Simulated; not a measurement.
Method: DFT PBE, scalar-relativistic, plane waves, PAW. The final run on the 12-atom cell used 420 eV, a Γ-centred 6×6×6 mesh, 0.01 eV smearing and no spin polarisation.

Formation energies are uncorrected and count from the elements' standard states at the same level.

Question: Propose a candidate for a trigonal narrow-gap semiconductor that holds Sn and 2 more elements, with a gap near 0.3 eV, a formation energy near −0.55 eV/atom and about 30 Å³ per atom, in a cell of 12 atoms.

Answer: HfSn3Se8, space group P-3m1 (No. 164). Hf has 6 Se at 2.71 Å; around Sn lie 6 Se at 2.73–2.76 Å; Se on a site of symmetry m is surrounded by 1 Hf at 2.71 Å and 2 Sn at 2.76 Å; Se on a site of symmetry 3m has 3 Sn at 2.73 Å.

```
Hf Sn Se
1.0
     7.71333    0.00000    0.00000
    -3.85666    6.67994    0.00000
     0.00000    0.00000    6.98727
Hf Sn Se
1 3 8
Cartesian
  0.0000 0.0000 0.0000
  1.9283 3.3400 0.0000
  3.8567 0.0000 0.0000
  -1.9283 3.3400 0.0000
  3.8567 4.4898 5.3874
  5.8166 1.0951 5.3874
  0.0000 4.4533 5.4056
  1.8967 1.0951 5.3874
  1.9599 5.5849 1.5999
  3.8567 2.2266 1.5817
  -1.9599 5.5849 1.5999
  0.0000 2.1901 1.5999
```

| Quantity | Value |
| --- | --- |
| Volume per atom | 30.0 Å³ |
| Density | 5.4 g/cm³ |
| Energy over the elements | −0.549 eV/atom |
| Gap on the 6×6×6 mesh of the 12-atom cell | 0.27 eV |

The structure comes from a generated guess, relaxed at this level; another structure or a mixture of phases may lie lower. The answer needn't be unique; the calculation gave this one.

Weakly bound directions are ill-defined at this level, which has no dispersion term. These runs have no spin–orbit coupling, which can matter for Hf. Kohn–Sham gaps at this level usually fall short of measured ones. The reference form of Se is held partly by dispersion forces, which this level lacks. Small gaps are read on the mesh alone, and bands can cross between its points. A structure relaxed within its symmetry needn't be a true minimum. Another cell of HfSn3Se8 relaxed alike, in P-3m1, lies 40 meV/atom lower, so this cell isn't the stable form at this level.

Wall-clock times with 12 atoms in the input, where recorded: PBE single point, 11 s; PBE cell relaxation (3 runs), 92 s to 7.7 min each. They ran on one thread of Intel Xeon 6975P-C (Granite Rapids). Launch command: `dft run input.yaml --threads 1 --pin off --max-ram 2560MiB --backend cpu --events-out ev --progress --plain --runs-dir out`. This isn't a like-for-like benchmark. The hosts were shared, so the times are rough. The program was a development build.
